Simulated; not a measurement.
# Relaxing ZrNbP

Level of theory: DFT PBE, scalar-relativistic, plane waves, PAW. Cutoff 420 eV, Γ-centred k mesh, Gaussian smearing, no spin polarisation in the final step.

ZrNbP was placed on the sites of a reported KZnP cell (P6_3/mmc, No. 194), with Nb in place of K, Zr in place of Zn, at a guessed volume.

```
Zr Nb P
1.0
     3.65833    0.00000    0.00000
    -1.82916    3.16820    0.00000
     0.00000    0.00000    9.06979
Zr Nb P
2 2 2
Direct
  0.33333 0.66667 0.75000
  0.66667 0.33333 0.25000
  0.00000 0.00000 0.00000
  0.00000 0.00000 0.50000
  0.33333 0.66667 0.25000
  0.66667 0.33333 0.75000
```

Cell and atoms relax at zero pressure; the relaxation can't lower the symmetry of the start. After a coarse first stage the cell is made exact in the group found at 0.06 Å.

Energies over the elements count from the elements' standard structures at the same level, with no empirical corrections.

**Question.** Describe the relaxed structure.

**Answer.** It keeps P6_3/mmc (No. 194), but not the shape of the type it started on. Conventional cell: a = 4.654 Å, c = 5.444 Å. Zr is coordinated by 5 P at 2.69–2.72 Å and 6 Nb at 3.01 Å; Nb has 2 Nb at 2.72 Å, 6 P at 3.01 Å and 6 Zr at 3.01 Å; P is coordinated by 5 Zr at 2.69–2.72 Å and 6 Nb at 3.01 Å.

```
Zr Nb P
1.0
     4.65445    0.00000    0.00000
    -2.32722    4.03087    0.00000
     0.00000    0.00000    5.44372
Zr Nb P
2 2 2
Direct
  0.33333 0.66667 0.75000
  0.66667 0.33333 0.25000
  0.00000 0.00000 0.00000
  0.00000 0.00000 0.50000
  0.33333 0.66667 0.25000
  0.66667 0.33333 0.75000
```

**Question.** What are its volume, energy, density and gap?

**Answer.** The volume per atom is 17.02 Å³ and the density is 6.99 g/cm³. The energy over the elements is -0.59 eV/atom. The gap on the 12×12×8 mesh is 0 eV (a metal).

The final run used a 12×12×8 mesh on its 6-atom cell and 0.10 eV smearing. For metals, differences of a few meV/atom aren't resolved. A structure relaxed within its symmetry needn't be a true minimum. The steps took about 2.7 core-minutes in all.